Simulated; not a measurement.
**Two states of MnSbSe$_{2}$I**

```
I Sb Se Mn
1.0
     6.80730    0.00000    0.00000
    -1.13914   -3.89154    0.00000
     0.00000    0.00000   20.51216
I Sb Se Mn
2 2 4 2
Cartesian
  4.7230 -1.5989 3.2640
  1.2970 -2.5519 4.5404
  3.9128 -1.0968 7.1595
  1.8450 -2.7684 0.6451
  0.8659 -0.3084 1.4298
  4.8822 -3.4066 6.3904
  4.6775 -1.3147 9.6851
  1.3105 -2.4567 8.4179
  -0.9499 -3.8114 8.8986
  -0.7959 -3.8245 3.9995
```

Method: r2SCAN; PAW, plane waves to 500 eV, 3×5×1 (shifted by 0, 0.5, 0 steps) mesh, fermi-dirac occupations (width 0.1 eV), atoms fixed.

State A: Mn9 up, Mn10 down (collinear spin). State B: Mn9 up, Mn10 up (collinear spin).

Task: Compare the two self-consistent states.

Result: They are level within 1 meV an atom.

| state | free energy (meV/atom) | largest moment in a small sphere (μB) | net moment (μB/cell) | gap on mesh (eV) | pressure (GPa) | largest force (eV/Å) |
| --- | --- | --- | --- | --- | --- | --- |
| A | 0.0 | 4.34 | 0.22 | metal | -0.5 | 1.58 |
| B | 0.5 | 4.35 | 8.07 | metal | -0.5 | 1.58 |

Origin: a slab in vacuum, so it need not be a known compound. Caveats: the exchange-correlation potential is rough where the density is thin; the k mesh is coarse if the cell is a metal; atoms or cell far from equilibrium; stress is the mean over slab and vacuum.

Run times: two timed runs behind this (inputs of 10 atoms) took 3.4 min of wall time each, on 2 threads (processor not recorded). The program was a development build.
